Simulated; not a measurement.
The calculation used DFT PBE, scalar-relativistic, plane waves, PAW. All cells share a 420 eV cutoff and Γ-centred k meshes spaced at most about 0.3 Å⁻¹ (2π included). No spin polarisation.

Each guess is relaxed in cell and atoms at zero pressure, on a coarse mesh first where it starts far from rest and then on a converged one. The steps can't lower the symmetry of the start, but it can rise. Energies are static (0 K, no zero-point motion).

Two unrelaxed guesses for Be2Zn3O5:

A.

```yaml
crystal:
  lattice:
    - [1.54237, 0.89049, 12.59341]
    - [-1.54237, 0.89049, 12.59341]
    - [0.00000, -1.78098, 12.59341]
  atoms:
    - { symbol: Be, position: [0.40000, 0.40000, 0.40000] }
    - { symbol: Be, position: [0.60000, 0.60000, 0.60000] }
    - { symbol: Zn, position: [0.20000, 0.20000, 0.20000] }
    - { symbol: Zn, position: [0.80000, 0.80000, 0.80000] }
    - { symbol: Zn, position: [0.00000, 0.00000, 0.00000] }
    - { symbol: O, position: [0.50000, 0.50000, 0.50000] }
    - { symbol: O, position: [0.10000, 0.10000, 0.10000] }
    - { symbol: O, position: [0.70000, 0.70000, 0.70000] }
    - { symbol: O, position: [0.30000, 0.30000, 0.30000] }
    - { symbol: O, position: [0.90000, 0.90000, 0.90000] }
```

B.

```yaml
crystal:
  lattice:
    - [-1.54237, 1.54237, 10.90621]
    - [1.54237, -1.54237, 10.90621]
    - [1.54237, 1.54237, -10.90621]
  atoms:
    - { symbol: Be, position: [0.90000, 0.90000, 0.00000] }
    - { symbol: Be, position: [0.10000, 0.10000, 0.00000] }
    - { symbol: Zn, position: [0.70000, 0.70000, 0.00000] }
    - { symbol: Zn, position: [0.30000, 0.30000, 0.00000] }
    - { symbol: Zn, position: [0.50000, 0.50000, 0.00000] }
    - { symbol: O, position: [0.80000, 0.80000, 0.00000] }
    - { symbol: O, position: [0.40000, 0.40000, 0.00000] }
    - { symbol: O, position: [0.00000, 0.00000, 0.00000] }
    - { symbol: O, position: [0.60000, 0.60000, 0.00000] }
    - { symbol: O, position: [0.20000, 0.20000, 0.00000] }
```

Question: Where do they end, and which end is lower?

Answer: A ends lower, by 91 meV/atom. A: R-3m at 10.4 Å³/atom → R-3m at 8.5 Å³/atom; B: I4/mmm at 10.4 Å³/atom → I4/mmm at 8.8 Å³/atom. Counting O atoms around Be and Zn (those within 1.25 times the shortest such distance or 1.15 times the sum of covalent radii, 1.27 where that leaves under three; the shortest distance is added where it exceeds 1.18 times the sum of covalent radii), the end of A has Be 6 from 1.9 Å, Zn 6 and the end of B has Be 6, Zn 6. End of A. Conventional cell: a = 2.854 Å, c = 36.174 Å. Around Be lie 6 O at 1.93 Å; Zn on a site of symmetry 3m has 6 O at 2.11–2.13 Å; O on a site of symmetry -3m is surrounded by 6 Zn at 2.11 Å; 3 more sites not described. End of B. Conventional cell: a = 2.963 Å, c = 20.124 Å. Be has 2 O at 1.86–1.95 Å and 4 O at 2.09 Å; around Zn on a site of symmetry 4mm lie 5 O at 1.99–2.10 Å and 1 O at 2.29 Å; around O on a site of symmetry 4mm lie 1 Be at 1.86 Å, 4 Zn at 2.10 Å and 1 Zn at 2.29 Å; 3 more sites not described.

Cells without such a test can be saddle points. Shaken at random and relaxed again, the end of A falls into a cell with Be and Zn ordered on zinc blende sites, space group I-4m2 (No. 119), 0.32 eV/atom lower and the lowest form computed, so it is a saddle point or a shallow minimum. Some structure types and database cells were kept out of the candidates from the start, so a known form may be missing.
